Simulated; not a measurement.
Molecular dynamics on a 2×2×1 supercell (16 atoms) of Hg2SO (ordering on zincblende), relaxed with r2SCAN. Forces come from r2SCAN: Langevin thermostat and barostat (NPT), 1000 K, steps of 1.5 fs. Computed, non-magnetic; the trajectory is short and the cell small, so nothing here is a converged average. The structure comes from a prototype and may be hypothetical.

```yaml
crystal:
  lattice:
    - [7.9653029271, 0.0, 0.0]
    - [0.0, 7.9653029271, 0.0]
    - [0.0, 0.0, 5.4147921588]
  atoms:
    - { symbol: O, position: [0.0, 0.0, 0.0] }
    - { symbol: Hg, position: [0.0, 0.25, 0.7900315819] }
    - { symbol: S, position: [0.25, 0.25, 0.5] }
    - { symbol: Hg, position: [0.25, 0.0, 0.2099684181] }
    - { symbol: O, position: [0.0, 0.5, 0.0] }
    - { symbol: Hg, position: [0.0, 0.75, 0.7900315819] }
    - { symbol: S, position: [0.25, 0.75, 0.5] }
    - { symbol: Hg, position: [0.25, 0.5, 0.2099684181] }
    - { symbol: O, position: [0.5, 0.0, 0.0] }
    - { symbol: Hg, position: [0.5, 0.25, 0.7900315819] }
    - { symbol: S, position: [0.75, 0.25, 0.5] }
    - { symbol: Hg, position: [0.75, 0.0, 0.2099684181] }
    - { symbol: O, position: [0.5, 0.5, 0.0] }
    - { symbol: Hg, position: [0.5, 0.75, 0.7900315819] }
    - { symbol: S, position: [0.75, 0.75, 0.5] }
    - { symbol: Hg, position: [0.75, 0.5, 0.2099684181] }
kpoints:
  mp_grid: { grid: [2, 2, 2] }
hamiltonian:
  xc: r2scan
scf:
  occupations: { method: fermi_dirac, width: 0.086 }
md:
  ensemble: npt_langevin
  temperature: 1000
  timestep: 1.5
  n_steps: 40
  initial_velocities: maxwell_boltzmann
  seed: 6183
```

Command: `dft run input.yaml --threads 4 --pin off --max-ram 3686MiB --backend cpu --events-out ev --progress --plain --runs-dir out`. It ended after 7.6 min on 4 threads of Intel(R) Xeon(R) Processor @ 2.50GHz (Skylake/Cascade Lake), on a shared host; peak host memory 2.1 GiB.

```csv
step,t (fs),T (K),free energy F from step 0 (meV/atom),kinetic energy (meV/atom),pressure (GPa),volume (Å³/atom),largest force (eV/Å)
0,0,938,0.0,121.2,0.64,21.47,0.01
1,1.5,913,0.4,118.0,0.63,21.47,0.19
2,3,934,1.7,120.7,0.68,21.47,0.39
3,4.5,927,3.9,119.8,0.71,21.47,0.59
4,6,966,6.9,124.9,0.79,21.48,0.79
5,7.5,922,10.6,119.2,0.85,21.48,0.99
6,9,977,15.0,126.3,0.97,21.48,1.18
7,10.5,983,20.3,127.1,1.10,21.48,1.38
8,12,962,26.1,124.3,1.23,21.47,1.56
9,13.5,927,32.0,119.9,1.35,21.47,1.71
10,15,896,37.7,115.9,1.46,21.47,1.84
11,16.5,973,43.3,125.8,1.61,21.47,1.94
12,18,889,48.6,115.0,1.63,21.48,2.00
13,19.5,804,52.7,103.9,1.61,21.49,2.01
14,21,842,55.5,108.9,1.63,21.51,2.00
15,22.5,825,57.6,106.6,1.60,21.52,1.98
16,24,822,59.5,106.3,1.58,21.54,1.95
17,25.5,771,61.0,99.7,1.51,21.55,1.93
18,27,743,62.0,96.1,1.45,21.57,1.89
19,28.5,705,62.8,91.1,1.39,21.58,1.84
20,30,774,63.5,100.0,1.41,21.58,1.79
21,31.5,783,64.0,101.3,1.41,21.58,1.74
22,33,789,64.1,102.0,1.40,21.58,1.68
```

The temperature starts at 938 K, is lowest at step 19 (705 K, 28.5 fs) and ends at 789 K. The thermostat hasn't had time to restore it. The job's limit cut the run after 22 of 40 steps.

Positions (Å) and forces (eV/Å) at step 22:
```
cell (Å): 7.979 0.000 0.000; 0.000 7.979 0.000; 0.000 0.000 5.424
O    0.166   0.258   0.174    -1.151  -0.804  -0.925
Hg  -0.135   2.133   4.232     0.175  -0.785  -0.115
S    1.883   1.789   2.675     0.566   1.028   0.649
Hg   2.065  -0.063   1.130     0.412  -0.391  -0.322
O    0.073   3.996  -0.199    -0.168   0.708   1.158
Hg   0.028   6.089   4.263     0.422   0.510   0.267
S    2.104   5.933   2.741    -0.331  -0.345   0.043
Hg   1.991   3.965   1.144    -0.131  -0.280   0.152
O    4.103  -0.319   0.215    -0.510   0.277  -0.768
Hg   4.018   2.004   4.190    -0.454  -0.401  -0.474
S    5.971   1.926   2.531    -0.042   0.150   1.129
Hg   5.972  -0.047   1.209     0.840  -0.655  -0.343
O    3.944   3.765  -0.036     0.335   0.649   0.493
Hg   4.078   5.937   4.291    -0.385  -0.229   0.276
S    6.017   5.854   2.810     0.365   0.112  -0.548
Hg   5.995   3.939   1.169     0.057   0.454  -0.672
```
